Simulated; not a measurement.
**TlI (CsCl-type structure)**

Level of theory: DFT, r²SCAN, scalar-relativistic, no spin polarisation; plane waves to 500 eV with PAW datasets, 6×6×6 k-mesh, Gaussian smearing of 0.05 eV. The datasets are the program's generated set soft_2.

```
CELL_PARAMETERS angstrom
4.24496 0.00000 0.00000
0.00000 4.24496 0.00000
0.00000 0.00000 4.24496
ATOMIC_POSITIONS crystal
Tl 0.00000 0.00000 0.00000
I 0.50000 0.50000 0.50000
```

The start was a prototype's sites filled with these elements; the Crystallography Open Database holds the compound in this structure.

The cell is relaxed to zero pressure at this level.

The cell has space group Pm-3m (read at 0.01 Å). In it the stress is 0.00, 0.00, 0.00, 0.00, 0.00, 0.00 GPa and the largest force component 0.000 eV/Å. Each change below starts from this cell, without further relaxation. Stress is in GPa, positive in compression, in the order xx, yy, zz, yz, xz, xy; energies are counted from the cell above.

What happens when atom 1 (Tl) is moved by 0.12 Å along y?

The energy changes by 1.3 meV per cell, and the force on it along the shift is -0.0234 eV/Å (−F/u = 0.19 eV/Å²). Stress: 0.05, 0.07, 0.05, 0.00, 0.00, 0.00.
```
atom  Fx (eV/Å)      Fy     Fz
 Tl1      0.000  -0.023  0.000
  I2      0.000   0.023  0.000
```
In a harmonic crystal the energy would rise by −½F·u = ½ × 0.19 × 0.12² eV = 1.4 meV, close to the run's value; the rest is anharmonic or numerical.

A single strain component, atoms carried along, gave the stress 0.01, 0.02, 0.01, 0.00, -0.13, 0.00. Which component, and about how large?

An engineering strain of 2 % in xz; the energy changes by 0.6 meV per cell.

All atoms and the cell are disturbed at random:
```
CELL_PARAMETERS angstrom
4.21078 0.01034 0.00632
0.01034 4.23495 -0.02059
0.00632 -0.02059 4.22610
ATOMIC_POSITIONS crystal
Tl 0.99463 0.99895 0.99799
I 0.50537 0.50105 0.50201
```
Give the energy change, the stress and the forces.

1.7 meV per cell; stress 0.41, 0.26, 0.31, 0.07, -0.02, -0.04 GPa. The gap on the mesh goes from 2.07 eV to 1.99 eV.
| atom | Fx (eV/Å) | Fy | Fz |
| --- | --- | --- | --- |
| Tl1 | 0.011 | 0.002 | 0.004 |
| I2 | -0.011 | -0.002 | -0.004 |

Kohn–Sham gaps of semilocal functionals lie under measured ones, often by a third or more. No spin–orbit coupling, a notable omission for heavy elements.

Cost: 4 timed runs behind this (r2SCAN single point; inputs of 2 atoms) needed 6 to 20 s of wall time each, on 2 threads of Arm Neoverse V1. Launch command: `dft run input.yaml --threads 2 --pin off --max-ram 2662MiB --backend cpu --events-out ev --progress --plain --runs-dir out`. The hosts were shared with other jobs. The program was a development build.
